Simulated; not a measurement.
A single-point calculation of Ba₃PbO built on the antiperovskite prototype with a plane-wave code, at the level r2SCAN. The cell was relaxed beforehand with r2SCAN.

Input file:
```yaml
crystal:
  lattice:
    - [5.4866112878, 0.0, 0.0]
    - [0.0, 5.4866112878, 0.0]
    - [0.0, 0.0, 5.4866112878]
  atoms:
    - { symbol: Pb, position: [0.0, 0.0, 0.0] }
    - { symbol: O, position: [0.5, 0.5, 0.5] }
    - { symbol: Ba, position: [0.5, 0.5, 0.0] }
    - { symbol: Ba, position: [0.5, 0.0, 0.5] }
    - { symbol: Ba, position: [0.0, 0.5, 0.5] }
kpoints:
  mp_grid: { grid: [6, 6, 6] }
  band_path:
    path:
      - [0.0, 0.0, 0.0]
      - [0.0, 0.5, 0.0]
      - [0.5, 0.5, 0.0]
      - [0.5, 0.5, 0.5]
      - [0.0, 0.1, 0.0]
    npoints: 1
hamiltonian:
  xc: r2scan
scf:
  occupations: { method: fermi_dirac, width: 0.02 }
  n_extra_bands: 5
output:
  forces: true
  stress: true
  eigenvalues: true
```

Command: `dft run input.yaml --threads 2 --pin off --max-ram 20275MiB --backend cpu --events-out ev --progress --plain --runs-dir out`.

Question: It took 6.9 s on 2 threads of AMD EPYC 7R13 Processor (Zen 3), with other jobs on the host, load about 2.1 per core. What peak of host memory did it reach?

Answer: About 1.1 GiB.

Abridged output:
```
Functional definition: r2SCAN
Crystal: 5 atoms, lattice volume = 165.163 Å³
Basis set: ecut = 500 eV, 4169 PW (Γ)
Bands: 30, of which v1, the nominal top of the filled ones, is band 25 counted from 1 (24 counted from 0)
Symmetry: 48 space group operations
Space group: Pm-3m (ITA 221)
k-points: 20 of 216
SCF converged after 7 iterations
Free energy (F): -30388.242358 eV
Internal energy: -30388.241814 eV  (E = F + TS)
E sigma→0 (E₀):  -30388.242086 eV
Entropy (-TS):   -0.000544 eV (-0.109 meV/atom)
Fermi energy:    9.662551 eV
--- Stress (GPa, compression-positive) ---
        0.047566       0.000000       0.000000
        0.000000       0.047566       0.000000
        0.000000       0.000000       0.047566
  P = ⅓ Tr σ = 0.0476 GPa (0.476 kbar)
```

The file bands.tsv (bands near the Fermi energy, numbered from 0, rounded):
```tsv
# k_distance	band_20	band_21	band_22	band_23	band_24	band_25	band_26	band_27	band_28
# fermi_ev = 9.662551
# [0, 0, 0] at k_distance = 0.000000
# [0, 0.5, 0] at k_distance = 0.572593
# [0.5, 0.5, 0] at k_distance = 1.145185
# [0.5, 0.5, 0.5] at k_distance = 1.717778
# [0, 0.1, 0] at k_distance = 2.648130
# levels_relative_to = fermi_ev
0.000	-3.283	-3.283	-0.209	-0.209	0.079	0.079	0.079	0.170	0.170
0.573	-3.373	-3.373	-2.434	-0.912	-0.912	0.464	1.176	2.089	2.189
1.145	-4.622	-3.472	-1.566	-1.566	-1.456	1.706	1.706	2.151	2.151
1.718	-4.779	-4.779	-0.495	-0.495	-0.495	0.951	0.951	0.951	2.167
2.648	-3.292	-3.292	-0.665	-0.202	-0.202	-0.120	0.107	0.320	0.501
```
In order the rows are Γ, X, M, R, Γ–X (0.20).

r2SCAN gives no gap: the lowest nominally empty band dips 0.20 eV below the top of the last filled one (its bottom at Γ–X (0.20 of the way from Γ), the top at Γ), so the cell is a metal or semimetal at this level. The mean stress is close to zero (0.05 GPa).

The cell comes from a prototype generator: it can be a known phase or a hypothetical one. Spin polarisation is off.

Spin-orbit coupling is left out, which matters wherever the heavy atoms make up the band edges.

Where bands overlap, v1 and c1 are numbered by the electron count and aren't everywhere filled or empty.
